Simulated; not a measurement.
# BeCl2: the cost of one run

Program: an electronic-structure code. Level of theory: DFT PBE+D3(BJ), scalar-relativistic, plane waves, PAW. These are calculated values, not measurements.

**1. The structure to begin with**

The structure is orthorhombic, space group Ibam (No. 72). The conventional cell has a = 5.285 Å, b = 9.807 Å, c = 5.227 Å, α = 90.00°, β = 90.00°, γ = 90.00°. Be (site symmetry 222) is surrounded by 4 Cl at 2.03 Å. Around Cl (site symmetry m) lie 2 Be at 2.03 Å.

Structure file:

```
CELL_PARAMETERS angstrom
2.64250 -4.90350 2.61350
-5.28500 0.00000 5.22700
-2.64250 -4.90350 -7.84050
ATOMIC_POSITIONS crystal
Be 0.41667 0.41667 0.58333
Be 0.75000 0.75000 0.25000
Be 0.08333 0.08333 0.91667
Be 0.58333 0.58333 0.41667
Be 0.91667 0.91667 0.08333
Be 0.25000 0.25000 0.75000
Cl 0.25339 0.15810 0.52319
Cl 0.58672 0.49143 0.18986
Cl 0.92005 0.82476 0.85653
Cl 0.07995 0.17524 0.14347
Cl 0.41328 0.50857 0.81014
Cl 0.74661 0.84190 0.47681
Cl 0.71795 0.39924 0.50547
Cl 0.05128 0.73257 0.17214
Cl 0.38461 0.06590 0.83881
Cl 0.61539 0.93410 0.16119
Cl 0.94872 0.26743 0.82786
Cl 0.28205 0.60076 0.49453
```

The cell is taken as given, not relaxed at this level.

**2. Reference: the perfect supercell**

The input, input.yaml:

```yaml
crystal:
  lattice:
    - [2.6425, -4.9035, 2.6135]
    - [-5.285, 0.0, 5.227]
    - [-2.6425, -4.9035, -7.8405]
  atoms:
    - { symbol: Be, position: [0.4166666667, 0.4166666667, 0.5833333333] }
    - { symbol: Be, position: [0.75, 0.75, 0.25] }
    - { symbol: Be, position: [0.0833333333, 0.0833333333, 0.9166666667] }
    - { symbol: Be, position: [0.5833333333, 0.5833333333, 0.4166666667] }
    - { symbol: Be, position: [0.9166666667, 0.9166666667, 0.0833333333] }
    - { symbol: Be, position: [0.25, 0.25, 0.75] }
    - { symbol: Cl, position: [0.2533866667, 0.1580966667, 0.5231933333] }
    - { symbol: Cl, position: [0.58672, 0.49143, 0.18986] }
    - { symbol: Cl, position: [0.9200533333, 0.8247633333, 0.8565266667] }
    - { symbol: Cl, position: [0.0799466667, 0.1752366667, 0.1434733333] }
    - { symbol: Cl, position: [0.41328, 0.50857, 0.81014] }
    - { symbol: Cl, position: [0.7466133333, 0.8419033333, 0.4768066667] }
    - { symbol: Cl, position: [0.7179466667, 0.3992366667, 0.5054733333] }
    - { symbol: Cl, position: [0.05128, 0.73257, 0.17214] }
    - { symbol: Cl, position: [0.3846133333, 0.0659033333, 0.8388066667] }
    - { symbol: Cl, position: [0.6153866667, 0.9340966667, 0.1611933333] }
    - { symbol: Cl, position: [0.94872, 0.26743, 0.82786] }
    - { symbol: Cl, position: [0.2820533333, 0.6007633333, 0.4945266667] }
  symmetry: { detect: false }
basis:
  ecutwfc: 420
kpoints:
  mp_grid: { grid: [2, 2, 1], shift: [0.5, 0.5, 0.0] }
hamiltonian:
  xc: pbe
  dispersion: d3bj
scf:
  occupations: { method: gaussian, width: 0.1 }
output:
  forces: true
  stress: true
  eigenvalues: true
```

Launch:

```console
$ dft run input.yaml --threads 4 --pin off --max-ram 5120MiB --backend cpu --events-out ev --progress --plain --runs-dir out
```

What time and memory should one allow on 4 threads of Intel Xeon 6975P-C (Granite Rapids), shared host?

About 1 s, with a peak of 0.63 GiB.
